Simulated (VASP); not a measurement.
## VASP 6.6.1, PBE single-point calculation, ScAlN2 (strained ordered alloy on wurtzite lattice)

INCAR

```
EDIFF = 1E-7
NBANDS = 20
NELM = 120
ISMEAR = -1
LCHARG = .FALSE.
GGA = PE
ISIF = 2
SIGMA = 0.02
LREAL = .FALSE.
PREC = Accurate
NSW = 0
LWAVE = .FALSE.
ENCUT = 520
LASPH = .TRUE.
IBRION = -1
```

KPOINTS

```
KPOINTS created by Atomic Simulation Environment
0
Gamma
12 12 6
0 0 0
```

KPOINTS_OPT

```
special points
6
Reciprocal
0.0000000000 0.0000000000 0.0000000000 1
0.5000000000 0.0000000000 0.0000000000 1
0.3333333333 0.3333333333 0.0000000000 1
0.0000000000 0.0000000000 0.5000000000 1
0.5000000000 0.0000000000 0.5000000000 1
0.3333333333 0.3333333333 0.5000000000 1
```

POSCAR

```
Al Sc N
 1.0000000000000000
     3.3342578767054487   -0.0000000000288675    0.0000000000000000
    -1.6671289383277244    2.8875520240097154    0.0000000000000000
     0.0000000000000000    0.0000000000000000    5.1852430467000001
 Al  Sc  N
   1   1   2
Cartesian
  0.0000000000166665  1.9250346826635210 -0.0033719471298004
  1.6671289383610577  0.9625173413173268  2.5177234774288193
  0.0000000000166665  1.9250346826635210  1.8772706283074652
  1.6671289383610577  0.9625173413173268  4.6825531731185182
```

VASP ran with the recommended PBE PAW datasets (24 valence electrons in the cell).

Command

```
mpirun -np 1 vasp_std
```

From OUTCAR

```
k-points           NKPTS =    100   k-points in BZ     NKDIM =    100   number of bands    NBANDS=     20

   NELECT =      24.0000    total number of electrons

   dimension x,y,z NGX =    28 NGY =   28 NGZ =   40
   dimension x,y,z NGXF=    56 NGYF=   56 NGZF=   80

  energy-cutoff  :      520.00
  volume of cell :       49.92
      direct lattice vectors                 reciprocal lattice vectors
     3.334257877 -0.000000000  0.000000000     0.299916814  0.173157053  0.000000000
    -1.667128938  2.887552024  0.000000000     0.000000000  0.346314107  0.000000000
     0.000000000  0.000000000  5.185243047     0.000000000  0.000000000  0.192854991

 k-points in reciprocal lattice and weights: KPOINTS created by Atomic Simulation Env
   0.00000000  0.00000000  0.00000000       0.001
   0.08333333  0.00000000  0.00000000       0.007
   0.16666667 -0.00000000  0.00000000       0.007
   0.25000000 -0.00000000  0.00000000       0.007
   0.33333333 -0.00000000  0.00000000       0.007
   0.41666667 -0.00000000  0.00000000       0.007
   0.50000000 -0.00000000  0.00000000       0.003
   0.08333333  0.08333333  0.00000000       0.007
   ...

 E-fermi :   4.5456

 k-point     1 :       0.0000    0.0000    0.0000
  band No.  band energies     occupation
      1     -42.7339      2.00000
      2     -21.5072      2.00000
      3     -21.3085      2.00000
      4     -21.3085      2.00000
      5      -9.5438      2.00000
      6      -7.7374      2.00000
      7       0.2625      2.00000
      8       2.6313      2.00000
      9       2.6313      2.00000
     10       3.5106      2.00000
     11       3.5106      2.00000
     12       3.7896      2.00000
     13       7.3086      0.00000
     14       9.0998      0.00000
     15       9.0998      0.00000
     16      10.7563      0.00000
     17      11.9580      0.00000
     18      12.4642      0.00000
     19      12.4642      0.00000
     20      14.1258      0.00000

 k-point     2 :       0.0833    0.0000    0.0000
  band No.  band energies     occupation
      1     -42.7311      2.00000
      2     -21.5042      2.00000
      3     -21.3371      2.00000
      4     -21.3145      2.00000
      5      -9.4735      2.00000
      6      -7.7073      2.00000
      7       0.3378      2.00000
      8       2.5278      2.00000
      9       2.6765      2.00000
     10       3.1162      2.00000
     11       3.4648      2.00000
     12       3.8068      2.00000
     13       7.7275      0.00000
     14       8.9591      0.00000
     15       9.0682      0.00000
     16      10.6331      0.00000
     17      12.1553      0.00000
     18      12.3812      0.00000
     19      12.4703      0.00000
     20      13.8613      0.00000

 k-point     3 :       0.1667   -0.0000    0.0000
  band No.  band energies     occupation
      1     -42.7234      2.00000
      2     -21.4996      2.00000
      3     -21.4105      2.00000
      4     -21.3307      2.00000
      5      -9.2733      2.00000
      6      -7.6306      2.00000
      7       0.5455      2.00000
      8       2.1064      2.00000
      9       2.4769      2.00000
     10       2.7804      2.00000
     11       3.3645      2.00000
     12       3.8272      2.00000
     13       8.5029      0.00000
     14       8.7081      0.00000
     15       9.0165      0.00000
     16      10.3220      0.00000
     17      11.9512      0.00000
     18      12.4366      0.00000
     19      12.7436      0.00000
     20      13.5795      0.00000

 k-point     4 :       0.2500   -0.0000    0.0000
  band No.  band energies     occupation
      1     -42.7129      2.00000
      2     -21.5424      2.00000
      3     -21.4595      2.00000
      4     -21.3528      2.00000
      5      -8.9755      2.00000
      6      -7.5428      2.00000
      7       0.7752      2.00000
      8       1.2963      2.00000
      9       2.2502      2.00000
     10       2.8300      2.00000
     11       3.3291      2.00000
     12       3.8253      2.00000
     13       8.1702      0.00000
     14       9.0347      0.00000
     15       9.3802      0.00000
     16      10.0237      0.00000
     17      11.5413      0.00000
     18      12.2634      0.00000
     19      12.5716      0.00000
     20      14.3411      0.00000

 k-point     5 :       0.3333   -0.0000    0.0000
  band No.  band energies     occupation
      1     -42.7024      2.00000
      2     -21.6382      2.00000
      3     -21.4527      2.00000
      4     -21.3747      2.00000
      5      -8.6343      2.00000
      6      -7.4854      2.00000
      7       0.3217      2.00000
      8       1.2362      2.00000
      9       2.1868      2.00000
     10       2.7538      2.00000
     11       3.4249      2.00000
     12       3.8109      2.00000
     13       7.8555      0.00000
     14       9.1906      0.00000
     15       9.4985      0.00000
     16       9.8757      0.00000
     17      11.0883      0.00000
     18      11.9096      0.00000
     19      12.6019      0.00000
     20      14.5991      0.00000

 k-point     6 :       0.4167   -0.0000    0.0000
  band No.  band energies     occupation
      1     -42.6946      2.00000
      2     -21.7113      2.00000
      3     -21.4434      2.00000
      4     -21.3907      2.00000
      5      -8.3345      2.00000
      6      -7.4822      2.00000
      7      -0.2166      2.00000
      8       1.4188      2.00000
      9       2.2005      2.00000
     10       2.6619      2.00000
     11       3.5311      2.00000
     12       3.8253      2.00000
     13       7.7464      0.00000
     14       9.1932      0.00000
     15       9.4616      0.00000
     16       9.7138      0.00000
     17      10.7621      0.00000
     18      11.4691      0.00000
     19      12.7740      0.00000
     20      14.5995      0.00000

 k-point     7 :       0.5000   -0.0000    0.0000
  band No.  band energies     occupation
      1     -42.6918      2.00000
      2     -21.7380      2.00000
      3     -21.4398      2.00000
      4     -21.3965      2.00000
      5      -8.2038      2.00000
      6      -7.4988      2.00000
      7      -0.4142      2.00000
      8       1.4904      2.00000
      9       2.2059      2.00000
     10       2.6256      2.00000
     11       3.5722      2.00000
     12       3.8478      2.00000
     13       7.7669      0.00000
     14       8.9603      0.00000
     15       9.6324      0.00000
     16       9.6507      0.00000
     17      10.6545      0.00000
     18      11.2318      0.00000
     19      12.8147      0.00000
     20      14.6661      0.00000

 k-point     8 :       0.0833    0.0833    0.0000
  band No.  band energies     occupation
      1     -42.7259      2.00000
      2     -21.5000      2.00000
      3     -21.3871      2.00000
      4     -21.3270      2.00000
      5      -9.3382      2.00000
      6      -7.6539      2.00000
      7       0.4806      2.00000
      8       2.3563      2.00000
      9       2.4718      2.00000
     10       2.8308      2.00000
     11       3.3621      2.00000
     12       3.8241      2.00000
     13       8.3506      0.00000
     14       8.7768      0.00000
     15       8.9771      0.00000
     16      10.4242      0.00000
     17      11.9965      0.00000
     18      12.4777      0.00000
     19      12.7101      0.00000
     20      13.5443      0.00000

 k-point     9 :       0.1667    0.0833    0.0000
  band No.  band energies     occupation
      1     -42.7168      2.00000
      2     -21.5127      2.00000
      3     -21.4511      2.00000
      4     -21.3496      2.00000
      5      -9.0886      2.00000
      6      -7.5719      2.00000
      7       0.7232      2.00000
      8       1.6356      2.00000
      9       2.2228      2.00000
     10       2.8765      2.00000
     11       3.2402      2.00000
     12       3.8330      2.00000
     13       8.4165      0.00000
     14       8.8526      0.00000
     15       9.2683      0.00000
     16      10.1527      0.00000
     17      11.5843      0.00000
     18      12.4267      0.00000
     19      12.7073      0.00000
     20      13.9676      0.00000

 k-point    10 :       0.2500    0.0833    0.0000
  band No.  band energies     occupation
      1     -42.7062      2.00000
      2     -21.5937      2.00000
      3     -21.4562      2.00000
      4     -21.3758      2.00000
      5      -8.7669      2.00000
      6      -7.5004      2.00000
      7       0.6609      2.00000
      8       1.1848      2.00000
      9       2.1260      2.00000
     10       2.7615      2.00000
     11       3.2911      2.00000
     12       3.8253      2.00000
     13       8.0651      0.00000
     14       8.9189      0.00000
     15       9.7131      0.00000
     16       9.9824      0.00000
     17      11.1643      0.00000
     18      12.1936      0.00000
     19      12.5480      0.00000
     20      14.6395      0.00000

 ...

  Total        0.3914336      0.3914336      0.4683831     -0.0000000      0.0000000      0.0000000
  in kB       12.5623390     12.5623390     15.0318937     -0.0000000      0.0000000      0.0000000
  external PRESSURE =      13.3855239 kB  Pullay stress =       0.0000000 kB

 POSITION                                       TOTAL-FORCE (eV/Angst)
 -----------------------------------------------------------------------------------
      0.00000      1.92503      5.18187        -0.000000      0.000000     -0.125007
      1.66713      0.96252      2.51772         0.000000      0.000000      0.074483
      0.00000      1.92503      1.87727         0.000000     -0.000000      0.057685
      1.66713      0.96252      4.68255        -0.000000      0.000000     -0.007161
 -----------------------------------------------------------------------------------
    total drift:                                0.000000      0.000000     -0.000114

  FREE ENERGIE OF THE ION-ELECTRON SYSTEM (eV)
  ---------------------------------------------------
  free  energy   TOTEN  =       -32.3893080183 eV

  energy  without entropy=      -32.3893080183  energy(sigma->0) =      -32.38930802
```

The gap between bands v and c is 3.19 eV. The least direct gap is 3.19 eV and the pressure is 1.3 GPa. The largest force is 0.13 eV/Å.

Band v is the last that the valence electrons fill when counted band by band, and c is the next.

The run took about 49 s on one core of a shared host (Intel Xeon 6975P-C) and held 0.3 GiB at most.
